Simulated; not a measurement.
An input:

```yaml
crystal:
  lattice:
    - [0.0, 3.3409837393, 3.3409837393]
    - [3.3409837393, 0.0, 3.3409837393]
    - [3.3409837393, 3.3409837393, 0.0]
  atoms:
    - { symbol: Cd, position: [0.125, 0.125, 0.125] }
    - { symbol: Cd, position: [0.875, 0.875, 0.875] }
hamiltonian:
  xc: revpbe
  pseudopotentials:
    kind: paw
    paw:
      Cd: "pseudopotentials/Cd.paw"
basis:
  ecutwfc: 420
  fft_grid_basis: typed
kpoints:
  mp_grid: { grid: [9, 9, 9], shift: [0, 0, 0] }
magnetization:
  spin_polarized: false
scf:
  occupations: { method: fermi_dirac, width: 0.1 }
  lower_state_search: "off"
output:
  stress: true
```

Output

```
Engine: dft, aarch64-unknown-linux-gnu
Pseudopotentials: kind: paw
Pseudopotential: Cd, paw, valence charge 20, recommended cutoff 420 eV (normal) 
Functional definition: revPBE
  parameter kappa = 1.245
  parameter beta = 0.06672455060314922
  exchange = pbe_x(kappa = kappa, mu = beta*pi^2/3)
  correlation = pbe_c(beta = beta)
Crystal: 2 atoms, lattice volume = 74.585 Å³
Basis set: ecut = 420 eV, 1459 PW (Γ)
Bands: 24, of which v1, the nominal top of the filled ones, is band 20 counted from 1 (19 counted from 0)
Symmetry: 48 space group operations
Space group: Fd-3m (ITA 227), of the structure as read, at distance tolerance 4.2e-5 Å
k-points: 35 of 729
Non-local potential: Cd, projectors of the file, l = 0: 3, l = 1: 2, l = 2: 2, l = 3: 1
PAW form: soft (Blöchl's): semilocal exchange-correlation on the pseudo side does not see the compensation charge
PAW frozen core: Cd, regenerated for the run's functional, and the local potential with it (the file was generated under x = pbe(κ = 0.804, μ = 0.2195149727645171), c = pbe(β = 0.06672455060314922))
PAW one-centre angular grid: Cd, 590 points (default); XC on 64 Gauss nodes
Initial density: superposition of atomic densities (neutral atoms: chi_scale 0, normalization atom), corrected by the library's trained network
Initial wavefunctions: pseudopotential atomic-orbital guess
Functional: x = revpbe(κ = 1.245, μ = 0.2195149727645171), c = pbe(β = 0.06672455060314922)
SCF iter   1: F=—  HF=-16520.097663 eV  |F-HF|=—  |Δ(HF+E_count)|=         —  Δρ=2.25e-3  dr2=2.68e-3  ethr=1.77e-3  ⟨swp⟩=5.1  Hψ=3337  notcnv=0
SCF iter   2: F=—  HF=-16520.099738 eV  |F-HF|=—  |Δ(HF+E_count)|=   2.07e-3  Δρ=2.80e-3  dr2=4.43e-3  ethr=6.70e-6  ⟨swp⟩=2.0  Hψ=1819  notcnv=0
SCF iter   3: F=—  HF=-16520.098142 eV  |F-HF|=—  |Δ(HF+E_count)|=   1.60e-3  Δρ=1.93e-4  dr2=3.69e-5  ethr=6.70e-6  ⟨swp⟩=2.0  Hψ=1466  notcnv=0
SCF iter   4: F=—  HF=-16520.098173 eV  |F-HF|=—  |Δ(HF+E_count)|=   3.11e-5  Δρ=5.76e-5  dr2=3.54e-6  ethr=9.22e-8  ⟨swp⟩=2.4  Hψ=1365  notcnv=0
iter 5 did not close the SCF: its close was put off for the readings that it lacked (scf_convergence_deferred on its scf_iter line)
SCF iter   5: F=-16520.098176 eV  HF=-16520.098176 eV  |F-HF|=2.35e-7  |Δ(HF+E_count)|=   3.18e-6  Δρ=1.00e-5  dr2=8.36e-8  ethr=8.85e-9  ⟨swp⟩=2.0  Hψ=1272  notcnv=0
SCF iter   6: F=-16520.098176 eV  HF=-16520.098176 eV  |F-HF|=5.41e-9  |Δ(HF+E_count)|=   2.98e-7  Δρ=1.63e-6  dr2=1.33e-9  ethr=2.09e-10  ⟨swp⟩=2.2  Hψ=2961  notcnv=0
SCF 1 converged in 6 iterations: F = -16520.098176 eV  dr2 = 1.33e-9
SCF converged after 6 iterations
Free energy (F): -16520.098176 eV
Harris-Foulkes:  -16520.098176 eV  (|F-HF|=5.41e-9)
Internal energy: -16520.057881 eV  (E = F + TS)
E sigma→0 (E₀):  -16520.078029 eV
Entropy (-TS):   -0.040296 eV (-20.148 meV/atom)
Fermi energy:    7.036890 eV
--- Per-component energies (eV) ---
  E_band       = -1085.125259
  E_kinetic    = 1009.459507
  E_local      = -8199.751526  (includes V_loc(G=0)·N_el)
  E_nonlocal   = 61.840689
  E_hartree    = 3781.355765
  E_xc         = -353.175885
  E_vxc        = -441.909489  (∫ρ·V_xc dr)
  E_paw        = -8176.203790  (= ΣΔE_a)
  E_vpaw       = -1077.479092  (= ΣTr[D̂ρ^β])
  E_aug_tail   = 0.000028  (compensation charges beyond the density's cutoff)
  E_ewald      = -4643.421708
  E_core_change = -0.160961  (= ΣΔE_core)
  E_smearing   = -0.040296  (= −TS)
  E_closure    = 0.000000  (closes the sum)
  Σ components = -16520.098176   (vs F -16520.098176, Δ=0.00e0)
--- Stress (GPa, compression-positive) ---
        1.020382       0.000000       0.000000
        0.000000       1.020382      -0.000000
        0.000000       0.000000       1.020382
  P = ⅓ Tr σ = 1.0204 GPa (10.204 kbar)
```

Run time: the revPBE equation of state behind this (2 atoms in its input) needed 1.6 s of wall time on 2 threads of Arm Neoverse V1. The host was shared with other jobs. The program was a development build.
